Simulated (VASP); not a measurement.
Runs of VASP 6.6.1 on LuBr3. All rows change the cell; the cell of one of them follows. The structure is cubic, space group Pm-3m (No. 221). The conventional cell has a = 4.685 Å, b = 4.685 Å, c = 4.685 Å, α = 90.00°, β = 90.00°, γ = 90.00°. Around Lu (site symmetry m-3m) lie 12 Br at 3.31 Å. Around Br (site symmetry 4/mmm) lie 4 Lu at 3.31 Å and 8 Br at 3.31 Å. The cell was built by a generator and needn't be a form met in nature.

| task | cell | k mesh | cutoff (eV) | gap on the mesh (eV) | pressure (GPa) | relaxed volume (Å³/atom) |
| --- | --- | --- | --- | --- | --- | --- |
| single point | species swapped into the SrPb3 type (P4/mmm, No. 123) | 10 × 10 × 10 | 520 | none | 0.0 | - |
| relaxation of cell and atoms | relaxed from: species swapped into the SrPb3 type (P4/mmm, No. 123) | 10 × 10 × 10 | 600 | none | 0.0 | (a) |
| single point | species swapped into the SrPb3 type (P4/mmm, No. 123) | 4 × 4 × 4 | 520 | none | -0.1 | - |
| relaxation of cell and atoms | relaxed from: species swapped into the SrPb3 type (P4/mmm, No. 123) | 4 × 4 × 4 | 600 | none | 0.0 | 25.79 |

Alike in all rows: level PBE; potentials or basis VASP PAW PBE potentials, release 64 (Lu, Br); no spin polarisation; smearing gaussian 0.1 eV.

Estimate the missing entries.

(a) 25.72.

Caveats: the volume moved by over 15 % at a fixed basis, so the end points are rough (some runs).

A k mesh can miss the band edges, and the runs leave out spin-orbit coupling on Br, Lu.

A gap of «none» marks a metal or a gap under the smearing width.

Wall-clock times with 4 atoms in the input: PBE single point (2 runs), 59 s to 6.2 min each; PBE cell relaxation (2 runs), 6.1 to 7.1 min each. They ran on one MPI rank of Intel Xeon Platinum 8259CL (Skylake/Cascade Lake). Launch command: `mpirun -np 1 vasp_std > vasp.out`. The times give a sense of scale, and aren't a controlled comparison. The hosts were shared with other jobs.
